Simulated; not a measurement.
A single-point calculation of a 6-atom cell of CaMgF4 built on the fluorite structure (relaxed group P4/mmm) with a plane-wave code, at the level HSE06. The geometry is the r2SCAN minimum.

The input:
```yaml
crystal:
  lattice:
    - [3.6540441543, 0.0, 0.0]
    - [0.0, 3.6540441543, 0.0]
    - [0.0, 0.0, 5.2490177025]
  atoms:
    - { symbol: Mg, position: [0.0, 0.0, 0.0] }
    - { symbol: F, position: [0.0, 0.5, 0.7673777876] }
    - { symbol: F, position: [0.0, 0.5, 0.2326222124] }
    - { symbol: Ca, position: [0.5, 0.5, 0.5] }
    - { symbol: F, position: [0.5, 0.0, 0.2326222124] }
    - { symbol: F, position: [0.5, 0.0, 0.7673777876] }
kpoints:
  mp_grid: { grid: [4, 4, 4] }
  band_path:
    path:
      - [0.0, 0.0, 0.0]
      - [0.0, 0.5, 0.0]
      - [0.5, 0.5, 0.0]
      - [0.0, 0.0, 0.5]
      - [0.0, 0.5, 0.5]
      - [0.5, 0.5, 0.5]
    npoints: 1
hamiltonian:
  xc: hse06
scf:
  occupations: { method: fixed }
  n_extra_bands: 5
output:
  forces: true
  stress: true
  eigenvalues: true
  write_density: true
  write_potential: true
  elf: true
  volumetric_format: npy
```

It took 15 s on 1 × NVIDIA H100 80GB HBM3 with 2 threads of AMD EPYC 7R13 Processor (Zen 3), on a shared host, load about 6.5 per core; peak host memory 2 GiB.

Q: Predict the output.

A: Main lines of the log:
```
scf.n_extra_bands = 5 over 24 filled bands (N_el = 48.0): the run solves 29 bands
Functional definition: HSE06
Crystal: 6 atoms, lattice volume = 70.085 Å³
Basis set: ecut = 420 eV, 1377 PW (Γ)
Symmetry: 16 space group operations
Space group: P4/mmm (ITA 123)
k-points: 18 of 64
Exchange kernel: α = 0.2500, screened, ω = 0.2079 Å⁻¹, Wigner–Seitz truncation, v(0) = 1031.3123 eV·Å³, q-mesh 4×4×4
preconditioner: auto → none  [insulator: Δε(μ)=8.681 eV  ℏωp=27.3 eV]
hybrid outer 1: dexx = +1.625e-2 eV, tail = 6.13e-5 eV
hybrid outer 2: dexx = +7.009e-7 eV, tail = 3.51e-8 eV, Δε = 2.87e-3 eV, ΔF = 2.36e-3 eV/Å
Free energy (F): -6985.214451 eV
Fermi energy:    2.194597 eV
--- Per-component energies (eV) ---
  E_band       = -685.705861
  E_kinetic    = 1196.856659
  E_local      = -4298.561201
  E_nonlocal   = 445.751093
  E_hartree    = 1540.981594
  E_xc         = -392.140333
  E_vxc        = -495.037881
  E_exx        = -187.838817
  E_paw        = -1866.306820
  E_vpaw       = -241.012174
  E_ewald      = -3423.657002
  E_core_change = -0.307898
--- Stress (GPa, compression-positive) ---
        1.155819       0.000000       0.000000
        0.000000       1.155819       0.000000
        0.000000       0.000000       1.126505
  P = ⅓ Tr σ = 1.1460 GPa (11.460 kbar)
--- Band table (eV; the first three rows and the last of 18) ---
  k-point 0: bands = […, 1.6914, 1.7196, 1.7196, 1.8079, 1.8079, 2.1265, 10.7650, 13.1428, 14.7354, 15.0657, …]
  k-point 1: bands = […, 1.1549, 1.6502, 1.6502, 1.7210, 1.8796, 1.8796, 11.3269, 13.2278, 14.7505, 15.2172, …]
  k-point 2: bands = […, 0.5716, 0.9917, 1.6052, 1.6052, 1.9262, 1.9262, 12.3637, 12.8252, 14.4244, 14.7656, …]
  k-point 17: bands = […, 1.2283, 1.2283, 1.8978, 1.9627, 2.0225, 2.0927, 12.6216, 15.1156, 15.1156, 15.2136, …]
```
The trailing digits, and the zero of the energies, depend on the potentials and thresholds.

The rows of the band table are 0: (0, 0, 0) = Γ, 1: (0, 0, 1/4), 2: (0, 0, -1/2) = Z, 17: (-1/2, -1/2, -1/2) = A.

bands.tsv, columns around the gap (it counts bands from 0):
```tsv
# k_distance	band_19	band_20	band_21	band_22	band_23	band_24	band_25	band_26	band_27
# fermi_ev = 2.194597
# [0, 0, 0] at k_distance = 0.000000
# [0, 0.5, 0] at k_distance = 0.859758
# [0.5, 0.5, 0] at k_distance = 1.719515
# [0, 0, 0.5] at k_distance = 3.074721
# [0, 0.5, 0.5] at k_distance = 3.934479
# [0.5, 0.5, 0.5] at k_distance = 4.794236
# levels_relative_to = fermi_ev
0.000	-0.475	-0.475	-0.387	-0.387	-0.068	8.570	10.948	12.541	12.871
0.860	-1.464	-1.421	-1.167	-0.479	-0.269	11.777	11.781	12.064	12.119
1.720	-0.482	-0.395	-0.362	-0.033	0.000	10.093	12.428	13.355	13.355
3.075	-1.203	-0.589	-0.589	-0.268	-0.268	10.169	10.631	12.230	12.571
3.934	-1.676	-1.452	-1.352	-1.069	-0.998	12.107	12.232	12.542	12.698
4.794	-0.966	-0.297	-0.232	-0.172	-0.102	10.427	12.921	12.921	13.019
```
In order the rows are Γ, X, M, Z, R, A.

Planar averages along the third cell vector, from rho_z.tsv and v_z.tsv (valence density with its augmentation; electrostatic potential energy of an electron, of which only differences have a meaning):
```
z (Å)  ρ (e/Å³)  v_es (eV)
 0.00     1.009       1.37
 0.29     0.577       3.22
 0.73     0.473       4.75
 1.02     1.122       1.91
 1.31     1.306       1.42
 1.75     0.446       5.15
 2.04     0.336       4.61
 2.33     0.514       1.01
 2.77     0.594      -0.21
 3.06     0.412       2.70
 3.35     0.334       5.81
 3.79     1.043       2.26
 4.08     1.340       1.31
 4.37     0.775       3.21
 4.81     0.351       5.00
 5.10     0.871       1.91
```

With HSE06 the valence top lies at M and the conduction bottom at Γ, 8.57 eV higher; the smallest vertical gap, at Γ, is 8.64 eV. Edges are sought over the mesh and the listed points. The mean pressure is +1.1 GPa (compression positive), so HSE06 would enlarge the cell's volume. The stress of a hybrid is loosely converged here.

Values at 0 K without nuclear motion; spin polarisation is off, and the phase may be a hypothetical one.

The meshes of the hybrids are coarse, so their gaps aren't converged to the digits shown.
